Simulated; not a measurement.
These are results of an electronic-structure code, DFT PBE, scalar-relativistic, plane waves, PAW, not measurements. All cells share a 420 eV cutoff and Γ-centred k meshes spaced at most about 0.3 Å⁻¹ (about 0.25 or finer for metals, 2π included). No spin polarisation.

Temperature and zero-point effects are left out.

Two forms of Sn₄Ge₃Te were relaxed alike.

A.

Space group P-4m2 (No. 115). a = 4.474 Å, b = 4.474 Å, c = 13.397 Å, α = 90.00°, β = 90.00°, γ = 90.00°
```csv
atom,site,symmetry,x,y,z
Sn,2g,2mm.,0.5000,0.0000,0.6558
Sn,2g,2mm.,0.5000,0.0000,0.1153
Ge,2f,2mm.,0.5000,0.5000,0.2300
Ge,1a,-4m2,0.0000,0.0000,0.0000
Te,1d,-4m2,0.0000,0.0000,0.5000
```

B.

Space group P-43m (No. 215). a = 6.463 Å, b = 6.463 Å, c = 6.463 Å, α = 90.00°, β = 90.00°, γ = 90.00°
```tsv
atom	site	symmetry	x	y	z
Sn	4e	.3m	0.2696	0.2696	0.2696
Ge	3c	-42.m	0.0000	0.5000	0.5000
Te	1a	-43m	0.0000	0.0000	0.0000
```

**Question.** Which is lower in energy, and by how much?

**Answer.** B is lower, by 17 meV/atom. A has space group P-4m2 (No. 115), 33.5 Å³/atom and no gap on its mesh; B has space group P-43m (No. 215), 33.7 Å³/atom and no gap. Counting Ge or Te atoms around Sn (for each partner element, those within 1.25 times its shortest distance or 1.15 times the sum of covalent radii, where it is the nearest in units of that sum or under 1.3), A and B both have Sn 4. Even the lower one lies +0.10 eV/atom against the reference forms of the elements (uncorrected), so neither is stable at this level. Both come from invented guesses. The lowest form computed isn't among them: it has space group Cmmm (No. 65), 26.1 Å³/atom and lies 6 meV/atom below the best shown.

For metals, differences of a few meV/atom aren't resolved. These runs have no spin–orbit coupling, which can matter for Te. Cells relaxed within their symmetry can be saddle points. Some types were kept out of the candidates beforehand, so the set may lack a known form.
